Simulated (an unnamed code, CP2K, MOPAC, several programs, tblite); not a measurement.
Energy against volume for Ca2TeSe as one 4-atom ordering (R-3m) on the rocksalt lattice, at fixed shape and fractional coordinates, computed by several methods (PBE and r2SCAN, where shown, with plane waves in the unnamed code); the cell shown is that of r2SCAN. With free coordinates or axes held, a curve is too stiff, and on another method's shape its minimum isn't the method's own volume. Space group R-3m (No. 166), trigonal; conventional cell a = 4.349 Å, c = 21.387 Å, 29.20 Å³ an atom. Se has 6 Ca at 3.01 Å; Te has 6 Ca at 3.15 Å; Ca has 3 Se at 3.01 Å and 3 Te at 3.15 Å. Computed, not measured; no magnetism was allowed, and whether the structure is a known phase isn't checked. Energies count from each curve's lowest point; fits are third-order Birch-Murnaghan.

```xyz
4
Lattice="2.1746 1.2555 7.1290 -2.1746 1.2555 7.1290 0.0000 -2.5110 7.1290" Properties=species:S:1:pos:R:3 pbc="T T T"
Se    2.1746    1.2555    7.1290
Te    0.0000    0.0000   10.6935
Ca    0.0000    0.0000    5.4619
Ca    0.0000    0.0000   15.9251
```

r2SCAN, on the shape of its own relaxed cell:
```
V (Å³/atom)  E (meV/atom)
     27.444         16.45
     28.320          3.88
     29.196          0.00
     30.072          3.58
     30.947         13.56
```
V₀ = 29.19 Å³ an atom and B₀ = 45 GPa.

light PBE (260 eV, its own mesh), on the shape of the cell shown:
```
V (Å³/atom)  E (meV/atom)
     26.860         37.30
     28.028          6.70
     29.196          0.00
     30.364          5.54
     31.531         15.03
     32.699         38.76
```
The points scatter about a smooth fit, as a low cutoff and a light mesh can make them, so no fit is quoted.

PBE/SZV (CP2K), on the shape of the cell shown:
```tsv
V (Å³/atom)	E (meV/atom)
25.692	321.44
27.444	168.91
29.196	73.99
30.947	21.39
32.699	0.00
```
The lowest point is an end point, so the minimum isn't bracketed.

GFN1-xTB (tblite), on the shape of the cell shown, as a cluster of 108 atoms at the zone centre:
```tsv
V (Å³/atom)	E (meV/atom)
25.692	0.00
27.444	76.24
29.196	169.08
30.947	274.51
32.699	388.19
```
This method gives a far smaller gap than DFT in a full basis, or none.
The lowest point is an end point, so the minimum isn't bracketed.

PM7 (MOPAC), on the shape of the cell shown, as a cluster of 108 atoms at the zone centre:
```
V (Å³/atom)  E (meV/atom)
     25.692        704.33
     27.444        340.45
     29.196        134.02
     30.947         35.06
     32.699          0.00
```
The lowest point is an end point, so the minimum isn't bracketed.

No spin-orbit coupling is included; it can move band edges with weight on the heavy atoms by tenths of an eV.

Wall time of the runs, where recorded: PBE single point in the unnamed code (6 runs, 4 atoms), 1.5 to 2.2 s each on 2 threads; r2SCAN single point in the unnamed code (5 runs, 4 atoms), 15 to 18 s each on 2 threads. They ran on Arm Neoverse N1. Each time covers all that its run computed. The hosts were shared with other jobs. The unnamed code was a development build.
